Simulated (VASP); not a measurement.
Set up this calculation in VASP 6.6.1, as the native input.

| Item | Value |
| --- | --- |
| Task | single point |
| Functional | PBE |
| Potentials or basis | VASP PAW PBE potentials, release 64 (C) |
| Cutoff | 520 eV |
| k mesh | 15 × 15 × 15 |
| Occupations | fermi-dirac, width 0.03 eV |
| Spin | no spin polarisation |
| Dipole correction | no |
| Further INCAR settings | ALGO = Normal; EDIFF = 1e-06; NBANDS = 8 |

The structure of C lies in POSCAR:

```
C
1.0
    1.7755632117      0.0000000000      0.0000000000
    0.0000000000      1.7755632117      0.0000000000
    0.0000000000      0.0000000000      1.7755632117
C
1
Direct
    0.0000000000      0.0000000000      0.0000000000
```

This isn't the form of C at room conditions, which is graphite.

These files were run (other wordings do the same):

INCAR

```
PREC     = Accurate       # precision mode
ENCUT    = 520            # plane-wave cutoff, eV
EDIFF    = 1E-6           # SCF threshold, eV
ISMEAR   = -1             # smearing method
SIGMA    = 0.03           # smearing width, eV
LREAL    = False          # projectors in reciprocal space
LASPH    = True           # aspherical terms in the spheres
NELM     = 100            # most SCF steps
ALGO     = Normal         # electronic algorithm
ISIF     = 2              # what is computed and relaxed
LWAVE    = False          # write WAVECAR
LCHARG   = False          # write CHGCAR
GGA      = PE             # functional
NBANDS   = 8              # bands
```

KPOINTS

```
Automatic mesh
0
Gamma
  15 15 15
```

Potentials or basis: VASP PAW PBE potentials, release 64 (C).

Run with:

```bash
$ cat potpaw_PBE.64/C/POTCAR > POTCAR
$ mpirun -np 1 vasp_std > vasp.out
```

It gave:

```json
{
 "Pressure": "0.1 GPa",
 "Band gap on the k mesh": "none (metal or under the smearing width)"
}
```

Wall time 1.5 s on 1 thread of Intel(R) Xeon(R) 6975P-C (Granite Rapids), on a shared host, peak memory 0.1 GiB.
